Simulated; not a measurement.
**B started on a Ag site and B started on a Ag site, 5.67 Å apart on the ideal sites in rocksalt AgBr, 64 atoms, charge 0**

All numbers come from an electronic-structure code (PAW, plane waves, no spin–orbit coupling) at the single k point (¼, ¼, ¼) without its symmetry partners. The atoms were relaxed with PBEsol in a fixed cell; other functionals are single points on those atoms unless said otherwise. The valence top and gap of the host come from the perfect supercell at Γ, which can miss a band edge that doesn't fold there, PBEsol gap 0.49 eV, HSE06 gap 2.02 eV.

Cell: a = 11.350 Å, b = 11.350 Å, c = 11.350 Å, α = 90.00°, β = 90.00°, γ = 90.00°.

Nearest atoms after relaxation, from the placed atom (for vacancies from the middle of the vacant sites): Br at 2.24 Å, Br at 2.54 Å, Br at 2.58 Å, Br at 3.14 Å, Br at 3.17 Å, Br at 3.47 Å.

Chemical potentials μ are those of reference phases of the elements at zero temperature by the same functional (the usual solids, diamond for C, grey Sn, and the molecules H2, N2, O2, F2, Cl2, Br2 and S8).

| functional | E(defect) − E(host) − Σ nμ + q·E_VBM (eV) | monopole (eV) | alignment (eV) | formation energy at E_F = VBM (eV) | moment (μB) | wall time, shared host |
| --- | --- | --- | --- | --- | --- | --- |
| PBEsol | 7.33 | 0.00 | 0.00 | 7.33 | 0 (no spin) | 16 s on NVIDIA GB300 (relaxation) |

Question: Estimate the formation energy and moment that HSE06 gives on these atoms.

Answer: 8.34 eV at E_F = VBM, moment 0 (no spin).

HSE06 one-electron levels near the gap (the ten most localised at most), from the host's valence top:

| level (eV) | spin | filling | atoms sharing it | element of the atom with most weight |
| --- | --- | --- | --- | --- |
| -0.29 | both | 2.00 | 41.4 | spread |
| -0.28 | both | 2.00 | 50.6 | spread |
| -0.16 | both | 2.00 | 12.6 | B |
| 0.39 | both | 2.00 | 10.0 | B |

All elements are taken at their own reference at once; growth conditions shift these energies, within the limits that competing phases set.

One k point and a cell of this size can leave errors of several tenths of an eV in such numbers.
